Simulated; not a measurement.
Elements on the sites of an ideal zinc blende lattice, at a guessed lattice constant:

```yaml
crystal:
  lattice:
    - [-6.10548, 6.10548, 0.00000]
    - [-6.10548, 0.00000, 6.10548]
    - [0.00000, 6.10548, 6.10548]
  atoms:
    - { symbol: Si, position: [0.50000, 0.00000, 0.00000] }
    - { symbol: Zn, position: [0.00000, 0.00000, 0.00000] }
    - { symbol: Zn, position: [0.00000, 0.50000, 0.00000] }
    - { symbol: Zn, position: [0.50000, 0.50000, 0.00000] }
    - { symbol: Zn, position: [0.50000, 0.00000, 0.50000] }
    - { symbol: Zn, position: [0.50000, 0.50000, 0.50000] }
    - { symbol: Ag, position: [0.00000, 0.00000, 0.50000] }
    - { symbol: Ag, position: [0.00000, 0.50000, 0.50000] }
    - { symbol: Te, position: [0.87500, 0.87500, 0.37500] }
    - { symbol: Te, position: [0.37500, 0.87500, 0.37500] }
    - { symbol: Te, position: [0.87500, 0.37500, 0.37500] }
    - { symbol: Te, position: [0.87500, 0.87500, 0.87500] }
    - { symbol: Te, position: [0.37500, 0.37500, 0.37500] }
    - { symbol: Te, position: [0.37500, 0.87500, 0.87500] }
    - { symbol: Te, position: [0.87500, 0.37500, 0.87500] }
    - { symbol: Te, position: [0.37500, 0.37500, 0.87500] }
```

Cell and atoms were relaxed without symmetry on coarser meshes and computed once more. Computed with DFT PBE, scalar-relativistic, plane waves, PAW.

Plane waves to 420 eV, a k mesh through Γ of 5×5×5 on the computed 16-atom cell and Gaussian smearing (0.10 eV); no spin polarisation.

The relaxation ran on 2×2×2 (shifted) and then 3×3×3 k points with a smearing of 0.1 eV, from sites shaken by 0.02 Å.

Question: What does the relaxation give?

Answer: A volume of 30.63 Å³/atom and no gap on the mesh. It lies 0.25 eV/atom below the elements' standard states (static lattices, no corrections for gases). The atoms leave their sites by 0.10 Å (root mean square) and 0.18 Å at most, and the cell stretches by up to 1.3 % at fixed volume.

```xyz
16
Lattice="-6.2213 6.3369 -0.0412 -6.1759 0.0029 6.1759 0.0413 6.3369 6.2213" Properties=species:S:1:pos:R:3 pbc="T T T"
Si   -9.2959    3.1919    6.1450
Zn   -6.1893    6.3242    0.1202
Zn   -9.1504    6.3265    3.0816
Zn   -6.2085    3.3384    3.0576
Zn   -3.2710    6.3239    3.0380
Zn   -6.2322    6.3269    5.9995
Ag   -6.1615    3.1950    9.2735
Ag   -9.2970    9.4626    6.1460
Te  -10.8473    7.8808    7.6964
Te   -7.7883    4.7655    7.6557
Te   -7.7463    7.8819    4.5954
Te  -10.7656   11.1026   10.8592
Te   -4.6397    4.7484    4.6306
Te   -7.7137    7.9307   10.8249
Te   -7.7403   11.0852    7.7101
Te   -4.6212    7.9302    7.7332
```

Spin-orbit coupling is left out, which matters for the bands of heavy elements.

Cost: 2 runs of about 9.8 core-minutes in all (earlier runs that led there not counted), on Intel Xeon 6975P-C (Granite Rapids) (shared hosts).